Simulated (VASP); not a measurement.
# Ga3Sb (P1) in VASP: notebook, part 2 of 2

VASP 6.6.1.

## Step 3: Relaxation of cell and atoms, PBE

File INCAR:

```
SYSTEM = Ga3Sb
ALGO = Normal
EDIFF = 1E-7
EDIFFG = -0.005
ENCUT = 520
GGA = PE
IBRION = 2
ISIF = 3
ISMEAR = 0
KPAR = 8
LASPH = .TRUE.
LCHARG = .FALSE.
LREAL = .FALSE.
LWAVE = .FALSE.
NELM = 120
NSW = 60
POTIM = 0.3
PREC = Accurate
SIGMA = 0.1
```

File KPOINTS:

```
k-points
0
G
  4 4 4
  0 0 0
```

File POSCAR:

```
Ga3Sb                                   
1.0
    5.1548515068     -0.0003650796      0.0102631604
   -0.0049529862      6.1959719179      0.0104774149
   -0.0101518459     -3.0670329603      5.4601925933
  Ga              Sb            
     6     2
Direct
     0.2335708904490011    0.6605363693757280    0.8346556924049396
     0.2345631563848741    0.1748100512689817    0.3733263878167825
     0.2338255291568342    0.1310622068048428    0.8536324355424013
     0.7335793239585197    0.3161020696018191    0.1760544890724076
     0.7334910245018691    0.8011242114704175    0.6339158812469871
     0.7340876933360067    0.8464459488505540    0.1560061469884374
     0.2333591378129495    0.6545129368221166    0.3198995484759247
     0.7343795843999410    0.3231044858055386    0.6920002984521146
```

Potentials or basis: VASP PAW PBE potentials, release 64 (Ga_d, Sb).

Command:

```sh
$ cat potpaw_PBE.64/Ga_d/POTCAR potpaw_PBE.64/Sb/POTCAR > POTCAR
$ mpirun -np 8 vasp_std > vasp.out
```

It took 9.8 min on 8 MPI ranks of Intel Xeon 6975P-C (Granite Rapids), shared host; peak memory 0.51 GiB.

The run converged. Its results:

```yaml
Free_energy: -25.4325 eV
Relaxed_volume: 21.84 Å³/atom
Relaxed_cell: a = 5.156 Å, b = 6.193 Å, c = 6.268 Å, α = 119.22°, β = 90.03°, γ = 90.00°
Space_group_after_relaxing_to_0.05_Å: P2_1/m (No. 11)
Energy_gained_by_relaxing: 0.1 meV/atom
Ionic_steps: 27
Pressure_after_relaxing: 0.0 GPa
Largest_force_after_relaxing: 0.005 eV/Å
Band_gap_on_the_k_mesh: none (metal or under the smearing width)
```

Forces on the atoms (eV/Å):
```
Ga   0.000  0.002  0.003
Ga   0.001 -0.001  0.004
Ga   0.002  0.001  0.000
Ga  -0.003 -0.002 -0.003
Ga   0.000  0.001 -0.004
Ga  -0.001 -0.001  0.000
Sb  -0.001 -0.003 -0.001
Sb   0.001  0.002  0.001
```

Step by step:
| step | energy change (eV) | largest force (eV/Å) | pressure (GPa) | volume (Å³) |
| --- | --- | --- | --- | --- |
| 1 | 0.0000 | 0.0109 | -0.01 | 174.56 |
| 2 | 0.0000 | 0.0098 | 0.00 | 174.55 |
| 3 | -0.0001 | 0.0109 | 0.01 | 174.53 |
| 4 | -0.0001 | 0.0116 | 0.01 | 174.50 |
| 5 | -0.0001 | 0.0105 | 0.00 | 174.54 |
| 6 | -0.0002 | 0.0105 | -0.04 | 174.66 |
| 7 | -0.0002 | 0.0099 | -0.09 | 174.91 |
| 8 | -0.0002 | 0.0106 | -0.04 | 174.77 |
| 9 | -0.0002 | 0.0091 | -0.07 | 174.84 |
| 10 | -0.0002 | 0.0108 | -0.06 | 174.81 |
| 11 | -0.0002 | 0.0089 | -0.04 | 174.80 |
| 12 | -0.0002 | 0.0073 | -0.01 | 174.78 |
| 13 | -0.0003 | 0.0072 | -0.04 | 174.75 |
| 14 | -0.0004 | 0.0093 | -0.01 | 174.67 |
| 15 | -0.0004 | 0.0075 | -0.01 | 174.64 |
| 16 | -0.0004 | 0.0067 | 0.02 | 174.55 |
| 17 | -0.0004 | 0.0057 | 0.03 | 174.52 |
| 18 | -0.0005 | 0.0059 | 0.00 | 174.59 |
| 19 | -0.0005 | 0.0060 | -0.01 | 174.61 |
| 20 | -0.0005 | 0.0059 | -0.01 | 174.65 |
| 21 | -0.0005 | 0.0057 | -0.03 | 174.73 |
| 22 | -0.0005 | 0.0066 | -0.01 | 174.67 |
| 23 | -0.0005 | 0.0056 | -0.04 | 174.70 |
| 24 | -0.0005 | 0.0070 | 0.01 | 174.67 |
| 25 | -0.0005 | 0.0054 | -0.02 | 174.69 |
| 26 | -0.0005 | 0.0071 | -0.01 | 174.68 |
| 27 | -0.0005 | 0.0046 | -0.03 | 174.69 |

Final structure:
```
Ga Sb
1.0
     5.15629    0.00183    0.00970
    -0.00231    6.19338    0.00878
    -0.01207   -3.06726    5.46577
Ga Sb
6 2
Direct
  0.23392 0.66249 0.83655
  0.23367 0.17570 0.37708
  0.23366 0.13119 0.85475
  0.73408 0.31407 0.17321
  0.73390 0.80129 0.63267
  0.73395 0.84564 0.15523
  0.23398 0.65330 0.31955
  0.73369 0.32401 0.69045
```

Levels at points of the mesh, in eV from the Fermi level:
```
           k point  band 42  band 43  band 44  band 45  band 46  band 47
(0.00, 0.00, 0.00)    -1.04    -0.91    -0.89    -0.78    -0.15     0.68
(0.50, 0.00, 0.00)    -3.83    -3.28    -3.27     1.92     1.92     4.47
(0.00, 0.50, 0.00)    -1.33    -1.11    -0.87    -0.86     0.08     0.46
(0.50, 0.50, 0.00)    -1.10    -0.14    -0.13     0.96     0.96     1.83
(0.00, 0.00, 0.50)    -1.57    -1.10    -0.88    -0.80     0.13     0.14
(0.50, 0.00, 0.50)    -1.08    -0.36    -0.36     0.82     0.82     1.66
(0.00, 0.50, 0.50)    -1.26    -1.11    -0.93    -0.87     0.03     0.91
(0.50, 0.50, 0.50)    -1.05    -0.05    -0.04     0.83     0.83     1.84
```

Spin-orbit coupling is left out, which matters for the levels of Sb.

## Step 4: Single point, r2SCAN

File INCAR:

```
SYSTEM = Ga3Sb
ALGO = Normal
EDIFF = 1E-6
ENCUT = 520
ISIF = 2
ISMEAR = 0
KPAR = 8
LASPH = .True.
LCHARG = .False.
LMIXTAU = .True.
LREAL = .False.
LWAVE = .False.
METAGGA = R2SCAN
NELM = 150
PREC = Accurate
SIGMA = 0.1
```

File KPOINTS:

```
k-points
0
Gamma
  4 4 4
  0 0 0
```

File POSCAR:

```
Ga3Sb                                   
1.0
    5.1562942071      0.0018284002      0.0096999033
   -0.0023128487      6.1933755112      0.0087818744
   -0.0120699473     -3.0672580441      5.4657654648
  Ga              Sb            
     6     2
Direct
     0.2339223394990274    0.6624886711525875    0.8365480829060928
     0.2336742363471949    0.1757045886483876    0.3770783608785844
     0.2336614163253032    0.1311885574473974    0.8547504441680688
     0.7340768705972543    0.3140658819413880    0.1732104950083223
     0.7338995498390110    0.8012942185673165    0.6326710504457078
     0.7339471169715260    0.8456396680481929    0.1552296283961120
     0.2339799328287473    0.6533020160254344    0.3195530423924150
     0.7336948775919244    0.3240146781692868    0.6904497758046847
```

Command:

```sh
$ cat potpaw_PBE.64/Ga_d/POTCAR potpaw_PBE.64/Sb/POTCAR > POTCAR
$ mpirun -np 8 vasp_std > vasp.out
```

It took 3 min on 8 MPI ranks of Intel Xeon 6975P-C (Granite Rapids), shared host; peak memory 0.53 GiB.

It converged, with:

- Free energy: -118.6042 eV
- Pressure: -1.8 GPa
- Largest force: 0.089 eV/Å
- Band gap on the k mesh: none (metal or under the smearing width)

Forces in eV/Å, atoms in the order of the input:
```
Ga  -0.004  0.045 -0.007
Ga   0.002 -0.009  0.082
Ga  -0.001 -0.087  0.015
Ga  -0.006 -0.040  0.008
Ga   0.003  0.002 -0.086
Ga   0.001  0.088 -0.014
Sb   0.002  0.021 -0.029
Sb   0.004 -0.020  0.032
```

Stress tensor (GPa, compression positive):
```
-1.59  0.00  0.01
 0.00 -2.12 -0.02
 0.01 -0.02 -1.82
```

Levels at points of the mesh, in eV from the Fermi level:
| k point | band 41 | band 42 | band 43 | band 44 | band 45 | band 46 | band 47 | band 48 |
| --- | --- | --- | --- | --- | --- | --- | --- | --- |
| (0.00, 0.00, 0.00) | -1.30 | -1.13 | -0.97 | -0.86 | -0.74 | -0.17 | 0.68 | 0.72 |
| (0.50, 0.00, 0.00) | -4.02 | -4.02 | -3.47 | -3.46 | 2.05 | 2.05 | 4.72 | 4.72 |
| (0.00, 0.50, 0.00) | -2.20 | -1.41 | -1.17 | -0.96 | -0.87 | 0.09 | 0.49 | 1.32 |
| (0.50, 0.50, 0.00) | -1.17 | -1.17 | -0.14 | -0.14 | 1.02 | 1.03 | 1.99 | 2.00 |
| (0.00, 0.00, 0.50) | -2.13 | -1.65 | -1.13 | -0.95 | -0.88 | 0.14 | 0.14 | 1.03 |
| (0.50, 0.00, 0.50) | -1.13 | -1.12 | -0.41 | -0.41 | 0.87 | 0.87 | 1.81 | 1.82 |
| (0.00, 0.50, 0.50) | -2.12 | -1.37 | -1.17 | -0.95 | -0.94 | 0.03 | 0.99 | 1.23 |
| (0.50, 0.50, 0.50) | -1.08 | -1.08 | -0.03 | -0.03 | 0.88 | 0.89 | 2.00 | 2.01 |

Caveat: the PAW data sets were made with another functional, which shifts forces and pressure a little.
